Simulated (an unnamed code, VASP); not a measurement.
# Two plane-wave programs on MnAs

Contents of INCAR:

```
ALGO = Normal
EDIFF = 1E-6
EDIFFG = -0.04
ENCUT = 600
GGA = PE
IBRION = 2
ISIF = 3
ISMEAR = 0
ISPIN = 2
LASPH = True
LCHARG = False
LMAXMIX = 4
LORBIT = 11
LREAL = False
LWAVE = False
MAGMOM = 2 0
NELM = 150
NSW = 90
PREC = Accurate
SIGMA = 0.1
```

KPOINTS

```
k-points
0
Gamma
  6 6 6
```

Contents of POSCAR:

```
MnAs
1.0
    3.1854175034      0.0000000000      0.0000000000
   -1.5927087517      2.7586524796      0.0000000000
    0.0000000000      0.0000000000      3.1068924860
Mn As
1 1
Direct
    0.0000000000      0.0000000000      0.0000000000
    0.6666666667      0.3333333333      0.5000000000
```

Input for the unnamed code:

```yaml
crystal:
  lattice:
    - [3.1854175034, 0.0, 0.0]
    - [-1.5927087517, 2.7586524796, 0.0]
    - [0.0, 0.0, 3.106892486]
  atoms:
    - { symbol: Mn, position: [0.0, 0.0, 0.0], spin: 2.0 }
    - { symbol: As, position: [0.6666666667, 0.3333333333, 0.5] }
basis:
  ecutwfc: 420
kpoints:
  mp_grid: { grid: [6, 6, 6] }
hamiltonian:
  xc: pbe
scf:
  occupations: { method: gaussian, width: 0.1 }
  lower_state_search: "off"
output:
  forces: true
  stress: true
  eigenvalues: true
  populations: true
magnetization:
  spin_polarized: true
relax:
  adjacent_minimum: "off"
  f_tol: 0.04
  max_steps: 70
  cell: { stress_tol: 0.4 }
```

Alike in both runs: task relaxation of cell and atoms; functional PBE; k mesh 6 × 6 × 6; occupations gaussian, width 0.1 eV; collinear spin.

```csv
,VASP,unnamed code
version,VASP 6.6.1,unnamed code
potentials or method,"VASP PAW PBE potentials, release 64 (Mn_pv, As)","scalar-relativistic, plane waves, PAW"
plane-wave cutoff (eV),600,420
valence electrons in the cell,18,30
```

```tsv
	VASP	unnamed code	unnamed code less VASP
gap on the k mesh at the Fermi level, each at its own relaxed structure (eV)	none	none	-
net moment per atom (μB)	0.99	0.99	-0.003
size of the moment on the site where the two differ most (μB)	2.18	2.12	-0.060
relaxed volume (Å³/atom)	14.62	14.56	-0.063
relaxed cell length with the largest relative difference (Å)	3.250	3.244	-0.0054
energy change over the relaxation (meV/atom)	-31	-29	+1.6
```

Site moments also hang on the region over which each program counts them. A gap of «none» marks a metal or a gap that the smearing closes. The two sets of potentials don't hold the same shells in valence.

Caveats: the k mesh is coarse (spacing up to 0.38 Å⁻¹), so the values aren't converged; a cell with one magnetic atom can't hold antiferromagnetic order, which such compounds often take.

Time and hardware:

- unnamed code: 41 s of wall time on 1 thread of an Arm Neoverse V2, started by `dft run input.yaml --threads 1 --pin off --max-ram 2560MiB --backend cpu --events-out ev --progress --plain --runs-dir out`.

Each run was timed once on a shared host, so it is rough. The unnamed code's time covers its whole relaxation, of 10 steps. The unnamed code was a development build.
